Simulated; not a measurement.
Theory: DFT PBE, scalar-relativistic, plane waves, PAW. Settings: cutoff 420 eV, Γ-centred meshes spaced at most about 0.3 Å⁻¹, and about 0.25 Å⁻¹ or finer for metals (2π included), Gaussian smearing. No spin polarisation.

These are static total energies at zero pressure.

Two forms of Ga2SeS3 were relaxed alike.

A.

Space group P3m1 (No. 156). a = 3.530 Å, b = 3.530 Å, c = 14.379 Å, α = 90.00°, β = 90.00°, γ = 120.00°
```csv
atom,site,symmetry,x,y,z
Ga,1c,3m.,0.6667,0.3333,0.4038
Ga,1b,3m.,0.3333,0.6667,0.1405
Se,1b,3m.,0.3333,0.6667,0.7543
S,1a,3m.,0.0000,0.0000,0.4798
S,1c,3m.,0.6667,0.3333,0.2490
S,1a,3m.,0.0000,0.0000,0.0576
```

B.

Space group I4/mmm (No. 139). a = 3.681 Å, b = 3.681 Å, c = 16.867 Å, α = 90.00°, β = 90.00°, γ = 90.00°
| atom | site | symmetry | x | y | z |
| --- | --- | --- | --- | --- | --- |
| Ga | 4e | 4mm | 0.5000 | 0.5000 | 0.3270 |
| Se | 2b | 4/mmm | 0.5000 | 0.5000 | 0.0000 |
| S | 4e | 4mm | 0.5000 | 0.5000 | 0.1781 |
| S | 2a | 4/mmm | 0.0000 | 0.0000 | 0.0000 |

Problem. Which is lower in energy, and by how much?

Solution. A is lower, by 66 meV/atom. A has space group P3m1 (No. 156), 25.9 Å³/atom and no gap on its mesh; B has space group I4/mmm (No. 139), 19.0 Å³/atom and no gap. Counting S atoms around Ga and Se (those within 1.25 times the shortest such distance or 1.15 times the sum of covalent radii, 1.27 where that leaves under three; a plus sign parts nearer from farther groups; the shortest distance is added where it exceeds 1.18 times the sum of covalent radii; a slash parts the counts of unlike sites), A has Ga 4/6, Se 6 from 4.4 Å and B has Ga 5+1, Se 4+2. In A, Ga on its first site has 4 S at 2.23–2.31 Å; Se has 6 Se at 3.53 Å (long against covalent radii, as for large ions); S on its first site is surrounded by 3 Ga at 2.31 Å; 3 more sites not described. In B, Ga is surrounded by 5 S at 2.51–2.60 Å and 1 S at 2.92 Å; around Se lie 4 S at 2.60 Å and 2 S at 3.00 Å; S on a site of symmetry 4mm has 5 Ga at 2.51–2.60 Å and 1 Se at 3.00 Å; 1 more site not described. Both come from invented guesses. The lowest form computed isn't among them: it has space group P1 (No. 1), 27.8 Å³/atom and lies 181 meV/atom below the best shown.

No dispersion correction is applied, so the spacing and binding between layers, chains or molecules are poorly described (P3m1), and this can change margins and order among such cells. Cells relaxed within their symmetry can be saddle points. Some candidate types were left out of the draw beforehand, so a known form may be missing.
